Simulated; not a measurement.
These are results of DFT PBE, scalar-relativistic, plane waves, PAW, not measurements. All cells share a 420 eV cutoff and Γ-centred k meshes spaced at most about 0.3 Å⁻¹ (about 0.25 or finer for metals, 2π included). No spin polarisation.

All energies are static (0 K, no zero-point motion).

Two relaxed structures of Zr2H:

1.

```cif
data_structure
_symmetry_space_group_name_H-M 'Pn-3m:1'
_symmetry_Int_Tables_number 224
_cell_length_a 4.6487
_cell_length_b 4.6487
_cell_length_c 4.6487
_cell_angle_alpha 90.000
_cell_angle_beta 90.000
_cell_angle_gamma 90.000
_cell_volume 100.46
loop_
_atom_site_label
_atom_site_type_symbol
_atom_site_symmetry_multiplicity
_atom_site_Wyckoff_symbol
_atom_site_fract_x
_atom_site_fract_y
_atom_site_fract_z
_atom_site_occupancy
Zr1 Zr 4 c 0.75000 0.25000 0.25000 1
H1 H 2 a 0.50000 0.50000 0.50000 1
```

2.

```cif
data_structure
_symmetry_space_group_name_H-M 'Imma'
_symmetry_Int_Tables_number 74
_cell_length_a 4.4532
_cell_length_b 4.8085
_cell_length_c 8.9066
_cell_angle_alpha 90.000
_cell_angle_beta 90.000
_cell_angle_gamma 90.000
_cell_volume 190.72
loop_
_atom_site_label
_atom_site_type_symbol
_atom_site_symmetry_multiplicity
_atom_site_Wyckoff_symbol
_atom_site_fract_x
_atom_site_fract_y
_atom_site_fract_z
_atom_site_occupancy
Zr1 Zr 4 e 0.00000 0.25000 0.62451 1
Zr2 Zr 4 e 0.50000 0.75000 0.62473 1
H1 H 4 e 0.00000 0.25000 0.87554 1
```

Question: Which form is favoured at zero pressure, and by what margin per atom?

Answer: Cell 1 is lower, by 64 meV/atom. Cell 1 has the cuprite type, space group Pn-3m (No. 224), 16.7 Å³/atom and no gap on its mesh; cell 2 has space group Imma (No. 74), 15.9 Å³/atom and no gap. Counting H atoms around Zr (those within 1.25 times the shortest such distance or 1.15 times the sum of covalent radii, 1.27 where that leaves under three), cell 1 has Zr 2 and cell 2 has Zr 3. The lower one is the more open, so pressure narrows the difference. Origin: cell 1, invented; cell 2, invented, then shaken at random and relaxed again.

With hydrogen, zero-point motion can shift such differences by 10 meV/atom or more. Cells relaxed within their symmetry can be saddle points.
